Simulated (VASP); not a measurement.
Wanted: the native input for a VASP 6.6.1 run.

```yaml
Task: single point
Functional: PBE
Dispersion: D2
Potentials_or_basis: VASP PAW PBE potentials, release 64 (C)
Cutoff: 520 eV
k_mesh: 16 × 16 × 1
Occupations: fermi-dirac, width 0.05 eV
Spin: no spin polarisation
Further_INCAR_settings: ALGO = Normal; EDIFF = 1e-07
```

The structure of C lies in POSCAR:

```
C
1.0
    2.4610000000      0.0000000000      0.0000000000
   -1.2305000000      2.1312885187      0.0000000000
    0.0000000000      0.0000000000     16.0000000000
C
2
Direct
    0.0000000000      0.0000000000      0.5000000000
    0.3333333333      0.6666666667      0.5000000000
```

The cell was built by a generator and needn't be a form met in nature.

These files were run (other wordings do the same):

INCAR

```
ALGO = Normal ; EDIFF = 1E-7
ENCUT = 520 ; GGA = PE
ISIF = 2 ; ISMEAR = -1
IVDW = 1 ; LASPH = True
LCHARG = False ; LREAL = False
LWAVE = False ; NELM = 100
PREC = Accurate ; SIGMA = 0.05
```

KPOINTS

```
k-points
0
Gamma
  16 16 1
```

Potentials or basis: VASP PAW PBE potentials, release 64 (C).

Launch:

```bash
$ cat potpaw_PBE.64/C/POTCAR > POTCAR
$ mpirun -np 1 vasp_std > vasp.out
```

Results of the run:

```yaml
Band_gap_on_the_k_mesh: 1.24 eV, direct
Dispersion_energy_per_atom: -0.054 eV
```

It took 16 s on 1 thread of Intel(R) Xeon(R) Platinum 8488C (Sapphire Rapids) (shared host), peak memory 0.18 GiB.
